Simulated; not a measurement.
## Two states of CuO

```
CELL_PARAMETERS angstrom
4.25831 2.12916 2.12916
2.12916 4.25831 2.12916
2.12916 2.12916 4.25831
ATOMIC_POSITIONS crystal
Cu 0.00000 0.00000 0.00000
Cu 0.50000 0.50000 0.50000
O 0.25000 0.25000 0.25000
O 0.75000 0.75000 0.75000
```

Level: PBE, with U_eff = 6.6 eV on Cu d (all-electron-ortho-atomic projectors); 420 eV; 7×7×7 Γ-centred mesh; gaussian occupations (width 0.0201 eV); the program, fixed geometry.

State A: Cu1 up, Cu2 up, O3 up, O4 up (collinear spin). State B: Cu1 up, Cu2 down (collinear spin).

**Question.** Compare the two self-consistent states.

**Answer.** State B is lower by 1.4 meV an atom at zero smearing. So small a gap isn't resolved on this mesh where a state is a metal.

```csv
state,free energy (meV/atom),largest moment in a small sphere (μB),net moment (μB/cell),gap on mesh (eV),pressure (GPa),largest force (eV/Å)
A,1.4,0.64,2.00,metal,3.2,1.38
B,0.0,0.59,0.00,0.24,2.7,1.61
```

Origin: a known structure type with other elements, at an estimated volume, so it need not be a known compound. Caveats: atoms or cell far from equilibrium; the state breaks the symmetry of the cell; the k mesh is coarse if the cell is a metal.

Cost: of two timed runs behind this (inputs of 4 atoms), the shorter took 2.2 min of wall time and the longer 2.5 min, on one thread (processor not recorded). The program was a development build.
